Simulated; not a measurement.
Level of theory: DFT, PBEsol, scalar-relativistic, no spin polarisation; plane waves to 600 eV with PAW datasets, 6×6×6 k-mesh, Gaussian smearing of 0.05 eV. The datasets are the program's generated set soft_2.

A compound XHgO2 has these computed properties.

```json
{"Space group": "R-3m (No. 166)", "Conventional cell": "a = 4.234 Å, b = 4.234 Å, c = 19.400 Å, α = 90.00°, β = 90.00°, γ = 120.00°", "Volume": "25.10 Å³/atom", "Band gap": "2.16 eV", "Smallest direct gap": "2.62 eV", "Formation energy from the elements (0 K, uncorrected)": "-1.58 eV/atom", "Bulk modulus (Birch–Murnaghan)": "44 GPa", "Pressure derivative B0′": "4.1"}
```

Sites: X on 3b, Hg on 3a, O on 6c.

Task: Which element is X?
A. Fr
B. Th
C. Ac
D. Ra

Result: D. X is Ra, so the compound is RaHgO2.

The cell came from substitution into a structure type; whether the compound takes it is for experiment to say.

Kohn–Sham gaps of semilocal functionals lie under measured ones, often by a third or more. No spin–orbit coupling, a notable omission for heavy elements.

Wall times with 4 atoms in the input, where recorded: PBEsol fixed-volume relaxation (4 runs), 11 to 15 s each; PBEsol single point, 15 s. They ran on 4 threads of Arm Neoverse V2. Each time covers all that its run computed. The hosts were shared, and the program was a development build.
